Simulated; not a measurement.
Level of theory: DFT PBE, scalar-relativistic, plane waves, PAW, and for the lanthanide a 4f-in-core norm-conserving potential. All cells share a 770 eV cutoff and Γ-centred k meshes spaced at most about 0.3 Å⁻¹ (about 0.25 or finer for metals, 2π included). No spin polarisation.

Temperature and zero-point effects are left out.

Two relaxed structures of Er₅Br:

A.

Space group P6/mmm (No. 191). a = 5.852 Å, b = 5.852 Å, c = 6.236 Å, α = 90.00°, β = 90.00°, γ = 120.00°
```
atom  site  symmetry       x       y       z
  Er    2c      -6m2  0.3333  0.6667  0.0000
  Er    2d      -6m2  0.3333  0.6667  0.5000
  Er    1b     6/mmm  0.0000  0.0000  0.5000
  Br    1a     6/mmm  0.0000  0.0000  0.0000
```

B.

Space group P6/mmm (No. 191). a = 6.445 Å, b = 6.445 Å, c = 5.853 Å, α = 90.00°, β = 90.00°, γ = 120.00°
```
atom  site  symmetry       x       y       z
  Er    3g       mmm  0.0000  0.5000  0.5000
  Er    2c      -6m2  0.3333  0.6667  0.0000
  Br    1a     6/mmm  0.0000  0.0000  0.0000
```

Question: Which form is favoured at zero pressure, and by what margin per atom?

Answer: A is lower, by 276 meV/atom. A has space group P6/mmm (No. 191), 30.8 Å³/atom and no gap on its mesh; B has space group P6/mmm (No. 191), 35.1 Å³/atom and no gap. Counting Er atoms around Br (those within 1.25 times the shortest such distance or 1.15 times the sum of covalent radii, 1.27 where that leaves under three; a plus sign parts nearer from farther groups; the shortest distance is added where it exceeds 1.18 times the sum of covalent radii), A has Br 8 and B has Br 6+12 from 3.7 Å. The denser one is the lower, and pressure would at first widen the difference. Even the lower one lies +0.20 eV/atom against the reference forms of the elements (uncorrected), so neither is stable at this level. In A, around Er on a site of symmetry -6m2 lie 2 Er at 3.12 Å, 3 Er at 3.38 Å and 3 Br at 3.38 Å; Er on a second site of symmetry -6m2 is surrounded by 2 Er at 3.12 Å and 6 Er at 3.38 Å; Br has 2 Er at 3.12 Å and 6 Er at 3.38 Å; 1 more site not described. In B, Er on a site of symmetry mmm is surrounded by 4 Er at 3.22 Å and 4 Er at 3.47 Å; Er on a site of symmetry -6m2 has 6 Er at 3.47 Å, 3 Er at 3.72 Å and 3 Br at 3.72 Å; Br has 6 Er at 3.72 Å and 12 Er at 4.35 Å. Both come from invented guesses.

Cells relaxed within their symmetry can be saddle points.

The lanthanide is trivalent by construction, without f bands, f moments or other valences.
